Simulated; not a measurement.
# CuF2, rutile type: from the start to rest

Wanted: the geometry at rest of CuF2, rutile type (a known structure type filled with other elements, at an estimated volume), relaxing cell and atoms, and its electronic structure there.

Computed, not measured: unnamed code, DFT, r2SCAN, with U_eff = 5.34 eV on Cu d, collinear spin, plane waves, PAW.

## 1. Geometry

The structure is tetragonal, space group P4_2/mnm (No. 136). Conventional cell: a = 4.836 Å, b = 4.836 Å, c = 3.179 Å, α = 90.00°, β = 90.00°, γ = 90.00°. Cu (site symmetry mmm) has 6 F at 2.08 Å as nearest neighbours. F (site symmetry m2m) has 3 Cu at 2.08 Å as nearest neighbours.

Its coordinates follow in the input file.

It starts from an earlier solution of the starting cell (checkpoint.read).

## 2. The relaxation

input.yaml reads:

```yaml
crystal:
  lattice:
    - [4.83580638, 0.0, 0.0]
    - [0.0, 4.83580638, 0.0]
    - [0.0, 0.0, 3.17882543]
  atoms:
    - { symbol: Cu, position: [0.0, 0.0, 0.0], spin: 1.0 }
    - { symbol: Cu, position: [0.5, 0.5, 0.5], spin: -1.0 }
    - { symbol: F, position: [0.304, 0.304, 0.0] }
    - { symbol: F, position: [0.696, 0.696, 0.0] }
    - { symbol: F, position: [0.804, 0.196, 0.5] }
    - { symbol: F, position: [0.196, 0.804, 0.5] }
kpoints:
  mp_grid: { grid: [5, 5, 7], shift: [0, 0, 0] }
magnetization:
  spin_polarized: true
scf:
  occupations: { method: fermi_dirac }
  lower_state_search: "off"
hamiltonian:
  pseudopotentials: { kind: paw }
  xc: r2scan
  hubbard:
    projectors: all-electron-ortho-atomic
    sites: [{ species: Cu, l: d, u_eff: 5.34 }]
basis:
  ecutwfc: 500
  fft_grid_basis: typed
relax:
  max_steps: 80
  cell: { p_target: 0.0 }
output:
  forces: true
  stress: true
  eigenvalues: true
  bader: true
  populations: true
  elf: true
  write_potential: true
  volumetric_format: npy
  dos:
    e_range: [-12, 8]
    de: 0.05
    projected: { site_lists: { Cu: [Cu], F: [F] } }
  write_density: true
checkpoint:
  read: saved_state
```

On the command line:

```sh
dft run input.yaml --threads 2 --pin off --max-ram 4096MiB --backend cpu --events-out ev --progress --plain --runs-dir out
```

Standard output (excerpt; [...] marks lines left out):

```text
Warning: RAYON_NUM_THREADS=2 ignored (pool sized by the plan → 2); use --threads N
Cu: projections on atomic orbitals take those of the free atom [Ne] 3s2 3p6 3d10 4s1, of charge +0.00 (hamiltonian.pseudopotentials.projection_atoms); the dataset's partial waves leave at most 2.0e-6 of an orbital's norm unspanned inside its sphere
F: projections on atomic orbitals take those of the free atom [He] 2s2 2p5, of charge +0.00 (hamiltonian.pseudopotentials.projection_atoms); the dataset's partial waves leave at most 1.6e-8 of an orbital's norm unspanned inside its sphere
[...]
Pseudopotentials: kind: paw
Pseudopotential: Cu, paw, valence charge 19, recommended cutoff 500 eV (meta_gga), Cu.paw
Pseudopotential: F, paw, valence charge 7, recommended cutoff 500 eV (meta_gga), F.paw
Functional definition: r2SCAN
[...]
Crystal: 6 atoms, lattice volume = 74.337 Å³
Basis set: ecut = 500 eV, 1899 PW (Γ), exchange–correlation on 144×144×96 points (64 copies of the dense FFT grid, shifted against one another)
Bands: 41, of which v1, the nominal top of the filled ones, is band 33 counted from 1 (32 counted from 0)
Symmetry: 8 space group operations
Space group: Cmmm (ITA 65), of the structure as read, at distance tolerance 4.2e-5 Å
Magnetic group: BNS 136.498 (UNI 1158), of the structure as read, at distance tolerance 4.2e-5 Å
k-points: 36 of 175
[...]
Starting moments: Σ|m| = 2 μB on 2 of 6 sites; this step starts from the density that it was given
[...]
spin=Collinear: Resta preconditioning applied to the charge; magnetization (m = ρ↑ − ρ↓) channel mixes plain (no charge-response kernel on spin).
[...]
spin-set hold released at iteration 7 (site moments contracting): the magnetisation degrees of freedom join the quasi-Newton model from the next iteration; the mixer history was flushed
[...]
the search or the solves at the SCF's close seem to have found levels that the self-consistency loop had missed (the run counts 2). By its estimate they hold under 1e-12 electrons; where the run keeps them, the occupations were computed again with them
[...]
relax step   1: F+E_penalty+E_count = -16499.09408436 eV  Δ(F+E_penalty+E_count) = +0.000e0 eV  max|allowed force component| = 5.545e-1 eV/Å  Δτ_max = 0.0000 Å  P = -9.243 GPa  Ω = 74.337 Å³  (12 SCF iters, dr2 threshold 1.00e-7 eV, accepted)
[...]
relax step   2: F+E_penalty+E_count = -16499.40036999 eV  Δ(F+E_penalty+E_count) = -3.063e-1 eV  max|allowed force component| = 5.424e-1 eV/Å  Δτ_max = 0.0160 Å  P = -5.248 GPa  Ω = 70.475 Å³  energy of the carried Pulay correction = +4.282e-3 eV  (12 SCF iters, dr2 threshold 6.00e-7 eV, accepted)
[...]
spin=Collinear: Resta preconditioning applied to the charge; magnetization (m = ρ↑ − ρ↓) channel mixes plain (no charge-response kernel on spin).
[...]
SCF iter   6: F=-16499.576511 eV  HF=-16499.576493 eV  |F-HF|=1.79e-5  |Δ(HF+E_count)|=   3.52e-4  Δρ=2.64e-4 (↑2.64e-4 ↓2.64e-4)  dr2=6.17e-5  dr2_τ=1.53e-6  dr2_m=1.07e-5  M=-0.000 μB ∫|m|=1.898 μB  β_m=0.30  ethr=4.73e-7  ⟨swp⟩=2.0  Hψ=5140  notcnv=0  defer=2  κ⁻¹=2.3e-5(r=5)
```

## 3. More of the same log

The log, continued:

```text
SCF iter   7: F=-16499.576529 eV  HF=-16499.576533 eV  |F-HF|=3.91e-6  |Δ(HF+E_count)|=   3.95e-5  Δρ=1.53e-4 (↑1.53e-4 ↓1.53e-4)  dr2=2.68e-5  dr2_τ=3.11e-7  dr2_m=3.67e-6  M=-0.000 μB ∫|m|=1.899 μB  β_m=0.30  ethr=9.35e-8  ⟨swp⟩=2.1  Hψ=5100  notcnv=0  defer=2  κ⁻¹=8.4e-6(r=6)
SCF iter   8: F=-16499.576545 eV  HF=-16499.576538 eV  |F-HF|=6.67e-6  |Δ(HF+E_count)|=   5.46e-6  Δρ=7.95e-5 (↑7.95e-5 ↓7.95e-5)  dr2=3.81e-6  dr2_τ=1.60e-7  dr2_m=1.02e-6  M=-0.000 μB ∫|m|=1.899 μB  β_m=0.30  ethr=4.06e-8  ⟨swp⟩=2.1  Hψ=4086  notcnv=0  defer=2  κ⁻¹=9.1e-7(r=7)
SCF iter   9: F=-16499.576551 eV  HF=-16499.576546 eV  |F-HF|=4.47e-6  |Δ(HF+E_count)|=   8.18e-6  Δρ=5.48e-5 (↑5.47e-5 ↓5.48e-5)  dr2=1.60e-6  dr2_τ=4.95e-8  dr2_m=6.20e-7  M=-0.000 μB ∫|m|=1.898 μB  β_m=0.30  ethr=5.78e-9  ⟨swp⟩=2.0  Hψ=4276  notcnv=0  defer=2  κ⁻¹=4.2e-7(r=8)
SCF iter  10: F=-16499.576557 eV  HF=-16499.576558 eV  |F-HF|=6.56e-7  |Δ(HF+E_count)|=   1.14e-5  Δρ=4.49e-5 (↑4.49e-5 ↓4.49e-5)  dr2=2.08e-6  dr2_τ=1.65e-8  dr2_m=3.68e-7  M=-0.000 μB ∫|m|=1.898 μB  β_m=0.30  ethr=2.42e-9  ⟨swp⟩=2.0  Hψ=5140  notcnv=0  defer=2  κ⁻¹=1.2e-6(r=8)
SCF iter  11: F=-16499.576560 eV  HF=-16499.576559 eV  |F-HF|=5.90e-7  |Δ(HF+E_count)|=   1.59e-6  Δρ=1.60e-5 (↑1.60e-5 ↓1.60e-5)  dr2=1.86e-7  dr2_τ=4.23e-9  dr2_m=1.68e-8  M=-0.000 μB ∫|m|=1.898 μB  β_m=0.30  ethr=9.09e-10  ⟨swp⟩=10.4  Hψ=23549  notcnv=0  κ⁻¹=6.0e-7(r=8)
SCF iter  12: F=-16499.576560 eV  HF=-16499.576560 eV  |F-HF|=3.52e-7  |Δ(HF+E_count)|=   4.24e-7  Δρ=1.71e-5 (↑1.71e-5 ↓1.71e-5)  dr2=2.67e-7  dr2_τ=3.46e-9  dr2_m=1.09e-8  M=-0.000 μB ∫|m|=1.898 μB  β_m=0.30  ethr=2.82e-10  ⟨swp⟩=8.4  Hψ=19164  notcnv=0  κ⁻¹=6.1e-6(r=8)
SCF iter  13: F=-16499.576560 eV  HF=-16499.576560 eV  |F-HF|=1.58e-8  |Δ(HF+E_count)|=   4.09e-7  Δρ=5.09e-6 (↑5.08e-6 ↓5.09e-6)  dr2=3.28e-8  dr2_τ=3.95e-10  dr2_m=1.18e-9  M=-0.000 μB ∫|m|=1.898 μB  ethr=2.82e-10  ⟨swp⟩=8.0  Hψ=19118  notcnv=0
SCF 3 converged in 13 iterations: F = -16499.576560 eV  dr2 = 3.28e-8
relax step   3: F+E_penalty+E_count = -16499.57656009 eV  Δ(F+E_penalty+E_count) = -1.762e-1 eV  max|allowed force component| = 4.111e-1 eV/Å  Δτ_max = 0.0815 Å  P = +5.690 GPa  Ω = 64.974 Å³  energy of the carried Pulay correction = +1.111e-2 eV  (13 SCF iters, dr2 threshold 6.00e-7 eV, accepted)
[... 17 lines left out ...]
relax step   4: F+E_penalty+E_count = -16499.63444448 eV  Δ(F+E_penalty+E_count) = -5.788e-2 eV  max|allowed force component| = 1.113e-1 eV/Å  Δτ_max = 0.0347 Å  P = -1.337 GPa  Ω = 67.776 Å³  energy of the carried Pulay correction = +7.514e-3 eV  (11 SCF iters, dr2 threshold 6.00e-7 eV, accepted)
[... 13 lines left out ...]
relax step   5: F+E_penalty+E_count = -16499.64431621 eV  Δ(F+E_penalty+E_count) = -9.872e-3 eV  max|allowed force component| = 2.852e-3 eV/Å  Δτ_max = 0.0058 Å  P = +0.008 GPa  Ω = 67.143 Å³  energy of the carried Pulay correction = +8.304e-3 eV  (8 SCF iters, dr2 threshold 6.00e-7 eV, accepted)
[... 12 lines left out ...]
relax step   6: F+E_penalty+E_count = -16499.64443254 eV  Δ(F+E_penalty+E_count) = -1.163e-4 eV  max|allowed force component| = 4.446e-3 eV/Å  Δτ_max = 0.0008 Å  P = +0.030 GPa  Ω = 67.126 Å³  energy of the carried Pulay correction = +8.326e-3 eV  (7 SCF iters, dr2 threshold 5.85e-8 eV, accepted)
[... 12 lines left out ...]
relax step   7: F+E_penalty+E_count = -16499.64445153 eV  Δ(F+E_penalty+E_count) = -1.899e-5 eV  max|allowed force component| = 2.497e-4 eV/Å  Δτ_max = 0.0011 Å  P = +0.002 GPa  Ω = 67.129 Å³  energy of the carried Pulay correction = +8.321e-3 eV  (7 SCF iters, dr2 threshold 1.17e-8 eV, accepted)
Initial wavefunctions: pseudopotential atomic-orbital guess (no wavefunctions were taken with the density)
iter 1 solved again at ethr=2.24e-7 eV; its pass at ethr=3.10e-3 eV (dr2=1.48e-4 eV) is discarded
SCF iter   1: F=-16499.634952 eV  HF=-16499.634878 eV  |F-HF|=7.38e-5  |Δ(HF+E_count)|=         —  Δρ=3.19e-4 (↑3.19e-4 ↓3.19e-4)  dr2=2.70e-5  dr2_τ=3.16e-5  dr2_m=2.18e-7  M=-0.000 μB ∫|m|=1.915 μB  β_m=0.30  ethr=2.24e-7  ⟨swp⟩=3.1  Hψ=18750  notcnv=0
preconditioner: auto → Resta (q_TF=auto, 2.721 Å⁻¹)  ε∞=4.2  [insulator: Δε(μ)=3.651 eV  Ē_g=17.980 eV  σ=0.100 eV  W_gap=1.00  n_scr=18 (ndim 8)  ℏωp=32.0 eV  f_vac=0.162  D(μ)=0.00/eV (n_scr^D=0)  ε∞_Penn≈4.2]
spin=Collinear: Resta preconditioning applied to the charge; magnetization (m = ρ↑ − ρ↓) channel mixes plain (no charge-response kernel on spin).
SCF iter   2: F=-16499.634958 eV  HF=-16499.634931 eV  |F-HF|=2.72e-5  |Δ(HF+E_count)|=   5.24e-5  Δρ=2.27e-4 (↑2.27e-4 ↓2.27e-4)  dr2=1.46e-5  dr2_τ=7.36e-6  dr2_m=1.06e-7  M=0.000 μB ∫|m|=1.915 μB  β_m=0.30  ethr=4.09e-8  ⟨swp⟩=2.0  Hψ=5036  notcnv=0  κ⁻¹=1.0e0(r=1)
SCF iter   3: F=-16499.634955 eV  HF=-16499.634949 eV  |F-HF|=5.75e-6  |Δ(HF+E_count)|=   1.81e-5  Δρ=1.03e-4 (↑1.03e-4 ↓1.03e-4)  dr2=3.70e-6  dr2_τ=1.60e-6  dr2_m=2.04e-8  M=-0.000 μB ∫|m|=1.915 μB  β_m=0.30  ethr=2.21e-8  ⟨swp⟩=2.0  Hψ=5040  notcnv=0  κ⁻¹=2.2e-1(r=2)
SCF iter   4: F=-16499.634956 eV  HF=-16499.634956 eV  |F-HF|=1.12e-7  |Δ(HF+E_count)|=   7.37e-6  Δρ=1.27e-5 (↑1.27e-5 ↓1.27e-5)  dr2=2.00e-7  dr2_τ=9.18e-9  dr2_m=1.21e-9  M=-0.000 μB ∫|m|=1.915 μB  β_m=0.30  ethr=5.61e-9  ⟨swp⟩=2.0  Hψ=4750  notcnv=0  κ⁻¹=8.2e-3(r=3)
SCF iter   5: F=-16499.634956 eV  HF=-16499.634956 eV  |F-HF|=2.34e-8  |Δ(HF+E_count)|=   2.70e-8  Δρ=4.22e-6 (↑4.22e-6 ↓4.22e-6)  dr2=1.38e-8  dr2_τ=1.32e-9  dr2_m=6.35e-10  M=-0.000 μB ∫|m|=1.915 μB  β_m=0.30  ethr=3.03e-10  ⟨swp⟩=2.0  Hψ=4708  notcnv=0  κ⁻¹=4.2e-4(r=4)
SCF iter   6: F=-16499.634956 eV  HF=-16499.634956 eV  |F-HF|=1.29e-8  |Δ(HF+E_count)|=   2.04e-8  Δρ=2.74e-6 (↑2.74e-6 ↓2.74e-6)  dr2=6.02e-9  dr2_τ=2.39e-10  dr2_m=4.88e-10  M=0.000 μB ∫|m|=1.915 μB  β_m=0.30  ethr=2.09e-11  ⟨swp⟩=2.0  Hψ=4468  notcnv=0  κ⁻¹=3.4e-5(r=5)
SCF iter   7: F=-16499.634956 eV  HF=-16499.634956 eV  |F-HF|=7.64e-10  |Δ(HF+E_count)|=   1.89e-8  Δρ=1.35e-6 (↑1.35e-6 ↓1.35e-6)  dr2=1.82e-9  dr2_τ=1.58e-11  dr2_m=3.40e-10  M=-0.000 μB ∫|m|=1.915 μB  β_m=0.30  ethr=9.11e-12  ⟨swp⟩=2.0  Hψ=5328  notcnv=0  κ⁻¹=1.3e-5(r=6)
SCF iter   8: F=-16499.634956 eV  HF=-16499.634956 eV  |F-HF|=5.09e-10  |Δ(HF+E_count)|=   2.18e-9  Δρ=1.23e-6 (↑1.23e-6 ↓1.23e-6)  dr2=1.50e-9  dr2_τ=2.38e-11  dr2_m=2.45e-10  M=-0.000 μB ∫|m|=1.915 μB  β_m=0.30  ethr=2.75e-12  ⟨swp⟩=2.0  Hψ=4464  notcnv=0  κ⁻¹=1.4e-6(r=7)
SCF iter   9: F=-16499.634956 eV  HF=-16499.634956 eV  |F-HF|=3.20e-10  |Δ(HF+E_count)|=   1.74e-9  Δρ=8.12e-7 (↑8.12e-7 ↓8.12e-7)  dr2=6.03e-10  dr2_τ=5.39e-12  dr2_m=7.90e-11  M=0.000 μB ∫|m|=1.915 μB  β_m=0.30  ethr=2.28e-12  ⟨swp⟩=2.0  Hψ=5328  notcnv=0  κ⁻¹=3.6e-8(r=8)
SCF iter  10: F=-16499.634956 eV  HF=-16499.634956 eV  |F-HF|=6.91e-11  |Δ(HF+E_count)|=  8.19e-10  Δρ=4.82e-7 (↑4.82e-7 ↓4.82e-7)  dr2=2.55e-10  dr2_τ=1.72e-12  dr2_m=3.26e-11  M=-0.000 μB ∫|m|=1.915 μB  β_m=0.30  ethr=1.00e-12  ⟨swp⟩=2.7  Hψ=5219  notcnv=0  κ⁻¹=4.6e-8(r=8)
SCF iter  11: F=-16499.634956 eV  HF=-16499.634956 eV  |F-HF|=3.27e-11  |Δ(HF+E_count)|=  8.00e-11  Δρ=1.76e-7 (↑1.76e-7 ↓1.76e-7)  dr2=2.82e-11  dr2_τ=9.66e-13  dr2_m=2.99e-12  M=0.000 μB ∫|m|=1.915 μB  ethr=1.00e-12  ⟨swp⟩=4.0  Hψ=13268  notcnv=0
SCF 8 converged in 11 iterations: F = -16499.634956 eV  dr2 = 2.82e-11
relax step   8: F+E_penalty+E_count = -16499.63495619 eV  Δ(F+E_penalty+E_count) = +9.495e-3 eV  max|allowed force component| = 4.667e-4 eV/Å  Δτ_max = 0.0000 Å  P = +0.024 GPa  Ω = 67.129 Å³  stress off target by 2.46e-2 GPa  SCF on the basis re-selected at this cell (its energy is not comparable with the rows above)  (11 SCF iters)
basis re-selected at this cell: Δ(F+E_penalty+E_count) = +9.495e-3 eV, ΔP = +0.022 GPa vs the last step (what re-selecting the basis moved, of the pressure what is left beyond the Pulay correction that the steps carried, after the strain that the cell walked since its last selection, with what the two solves' SCF thresholds leave and, on support functions, any second-order correction that the steps lacked; it is no measure of the basis error at this ecutwfc). This SCF's stress stands 2.46e-2 GPa from its target on what of the cell is left free (relax.cell.stress_tol is 5.00e-2 GPa) and its largest allowed force component is 4.67e-4 eV/Å (relax.f_tol is 1.00e-2 eV/Å): within both
SCF converged after 11 iterations
Stability not checked: this state was not tested for a lower state beside it, because the mixer in use, unlike msr1, does not test its closes by its own steps (another_mixer; see scf.mixing.algorithm and scf.lower_state_search)
Magnetization: 0.0000 μB (33.0000 up, 33.0000 down)
Absolute magnetization: 1.9064 μB (∫|ρ↑−ρ↓|, with the PAW one-centre terms)
Spin contamination: 0.9918 ħ² per cell (⟨S²⟩ above its minimum at these occupations)
Per-site moments (μB) at R_I (Å): [(0.835662827527901, 0.7772243603166419), (-0.8356628239171547, 0.7772243490909101), (0.015365266938459384, 0.7772243603166419), (0.015365266938459342, 0.7772243603166419), (-0.015365267669514909, 0.7772243490909101), (-0.01536526766951499, 0.7772243490909101)]
Free energy (F): -16499.634956 eV
Harris-Foulkes:  -16499.634956 eV  (|F-HF|=3.27e-11)
Internal energy: -16499.634956 eV  (E = F + TS)
E sigma→0 (E₀):  -16499.634956 eV
Fermi energy:    6.501038 eV
--- Per-component energies (eV) ---
  E_band       = -1316.587693
  E_kinetic    = 1417.417576
  E_local      = -12433.264747  (includes V_loc(G=0)·N_el)
  E_nonlocal   = 1077.163654
  E_hartree    = 5280.611581
  E_xc         = -479.778231
  E_vxc        = -704.677329  (∫ρ·V_xc dr)
  E_hubbard    = 0.944350  (on-site DFT+U / exact-exchange correction)
  E_vhub       = -46.758897  (the Hubbard potential's part of the band-sum identity)
  E_paw        = -4158.401765  (= ΣΔE_a)
  E_vpaw       = -1237.558502  (= ΣTr[D̂ρ^β])
  E_aug_tail   = 0.004374  (compensation charges beyond the density's cutoff)
  E_vtau       = 49.862805  (kinetic-family band-sum trace: ∫τ·v_τ [+ j·A + Jᵃ·Aᵃ] dr)
  E_ewald      = -7203.603967
  E_core_change = -0.727782  (= ΣΔE_core)
  E_smearing   = -0.000000  (= −TS)
  E_closure    = -0.000000  (closes the sum)
  Σ components = -16499.634956   (vs F -16499.634956, Δ=0.00e0)
--- Forces (eV/Å), atoms counted from 1 ---
  atom   1  Cu    -0.00000000    -0.00000000     0.00000000
  atom   2  Cu     0.00000000     0.00000000     0.00000000
  atom   3  F      0.00046604     0.00046604     0.00000000
  atom   4  F     -0.00046604    -0.00046604     0.00000000
  atom   5  F      0.00046669    -0.00046669     0.00000000
  atom   6  F     -0.00046669     0.00046669     0.00000000
  max |Σ_I F_I| component: 0.00e0 eV/Å
--- Stress (GPa, compression-positive) ---
        0.024560      -0.000000       0.000000
       -0.000000       0.024560       0.000000
        0.000000       0.000000       0.023894
  P = ⅓ Tr σ = 0.0243 GPa (0.243 kbar)
--- Band table (eV; the first three rows and the last of 72) ---
  k-point 0 ↑: bands = ["-111.2155", "-109.5678", "-68.3045", "-66.4796", "-66.1793", "-65.4721", "-65.4329", "-65.3817", "-18.2811", "-17.5096", "-17.4696", "-17.4526", "-2.2522", "-1.2850", "-0.8679", "-0.4874", "-0.2929", "0.5794", "0.6987", "0.8358", "1.0608", "1.3532", "1.3974", "1.4819", "1.8517", "2.9018", "3.0442", "3.2150", "3.2233", "3.2369", "3.5902", "4.2782", "4.6470", "8.6419", "10.0321", "15.7078", "15.7351", "16.5227", "19.9276", "20.2831", "20.7815"]
  k-point 1 ↑: bands = ["-111.2155", "-109.5678", "-68.3045", "-66.4800", "-66.1792", "-65.4721", "-65.4333", "-65.3816", "-18.2240", "-17.5154", "-17.4758", "-17.4740", "-2.2437", "-1.1153", "-0.7682", "-0.4876", "-0.3529", "0.5541", "0.6408", "0.8073", "0.8448", "1.3227", "1.5670", "1.6207", "1.8817", "2.6027", "3.0315", "3.1849", "3.2138", "3.2380", "3.5125", "4.0494", "4.4183", "8.6773", "10.5590", "16.2092", "16.2392", "16.5636", "19.9964", "20.1251", "20.3022"]
  k-point 2 ↑: bands = ["-111.2156", "-109.5678", "-68.3045", "-66.4809", "-66.1791", "-65.4720", "-65.4343", "-65.3815", "-18.0729", "-17.5442", "-17.5273", "-17.4889", "-2.2415", "-0.6393", "-0.4999", "-0.4479", "-0.4445", "0.4581", "0.4892", "0.5286", "0.7438", "1.1358", "1.6846", "1.9104", "1.9232", "2.2261", "3.0081", "3.0465", "3.1979", "3.2192", "3.3266", "3.5875", "3.9537", "8.6388", "11.9535", "16.3740", "17.4133", "17.4504", "19.3513", "19.4998", "20.2292"]
  k-point 35 ↓: bands = ["-111.2157", "-109.5678", "-68.3045", "-66.4816", "-66.1791", "-65.4720", "-65.4351", "-65.3814", "-17.7567", "-17.6741", "-17.6027", "-17.5541", "-2.0646", "-0.9105", "-0.7518", "-0.4557", "-0.3101", "0.1778", "0.3556", "0.4418", "0.7704", "1.1178", "1.5872", "1.8918", "2.0828", "2.3418", "2.8281", "2.9193", "3.3055", "3.3364", "3.3975", "3.4712", "4.1671", "8.7186", "14.9252", "15.1398", "17.1846", "17.5935", "18.1678", "18.8596", "19.0060"]
Occupation matrices written to <dir>
--- Relaxed structure (7 steps of the walk, 7 accepted, 1 SCFs on fresh bases) ---
  F+E_penalty+E_count = -16499.63495619 eV   max|allowed force component| = 4.667e-4 eV/Å   (the final SCF, on the basis selected at the relaxed cell)
  cell:  # Å, volume = 67.1293 Å³
    - [4.527789006058524, -2.8696772906686793e-8, 0.0]
    - [-2.8696772906686793e-8, 4.527789006058524, 0.0]
    - [0.0, 0.0, 3.2744628644021256]
  atoms:
    - { symbol: Cu, position: [-1.121014870414958e-19, 4.2224893452296677e-19, 0.0] }
    - { symbol: Cu, position: [0.5, 0.5, 0.5] }
    - { symbol: F, position: [0.2942532548981507, 0.2942532548981507, 0.0] }
    - { symbol: F, position: [0.7057467451018493, 0.7057467451018493, 0.0] }
    - { symbol: F, position: [0.7942532469182366, 0.20574675308176346, 0.5] }
    - { symbol: F, position: [0.20574675308176346, 0.7942532469182366, 0.5] }
--- Löwdin populations: 6 sites ---
  site symbol       q [e]    m [muB]
     0     Cu     17.5152     0.8286
     1     Cu     17.5152    -0.8286
     2      F      7.6709     0.0237
     3      F      7.6709     0.0237
     4      F      7.6709    -0.0237
     5      F      7.6709    -0.0237
  spilling = 0.004331 (of n_electrons = 66.000000)
--- Bader charges: 6 sites ---
  site symbol  charge [e]  shift [e]    m [muB]
     0     Cu      1.4965     0.0049     0.8609
     1     Cu      1.4965     0.0049    -0.8609
     2      F     -0.7482     0.0025     0.0183
     3      F     -0.7482     0.0025     0.0183
     4      F     -0.7482     0.0025    -0.0183
     5      F     -0.7482     0.0025    -0.0183
  estimated error of the sums over rays = 2.7e-4 e
```

Wall time 3.2 min (2 threads of AMD EPYC 7R43 (Zen 3), shared host); peak memory 0.8 GiB.

Step by step:

| step | energy from step 1 (eV/cell) | largest force component (eV/Å) | pressure (GPa) | volume (Å³) |
| --- | --- | --- | --- | --- |
| 1 | 0.0000 | 0.5545 | -9.24 | 74.34 |
| 2 | -0.3063 | 0.5424 | -5.25 | 70.48 |
| 3 | -0.4825 | 0.4111 | 5.69 | 64.97 |
| 4 | -0.5404 | 0.1113 | -1.34 | 67.78 |
| 5 | -0.5502 | 0.0029 | 0.01 | 67.14 |
| 6 | -0.5503 | 0.0044 | 0.03 | 67.13 |
| 7 | -0.5504 | 0.0003 | 0.00 | 67.13 |
| 8 | -0.5409 | 0.0005 | 0.02 | 67.13 |

Step 1 is the start. Step 8 repeats the geometry before on a plane-wave basis chosen anew for that cell, so the energy can jump there without any move; the table keeps such jumps.

| input's cell | before | after | change |
| --- | --- | --- | --- |
| a (Å) | 4.836 | 4.528 | -6.4 % |
| b (Å) | 4.836 | 4.528 | -6.4 % |
| c (Å) | 3.179 | 3.274 | +3.0 % |
| volume (Å³/atom) | 12.39 | 11.19 | -9.7 % |

The largest move, 0.06 Å, apart from the change of the cell, is shared by several atoms, F5 among them.

(Continued in part 2 of 2.)
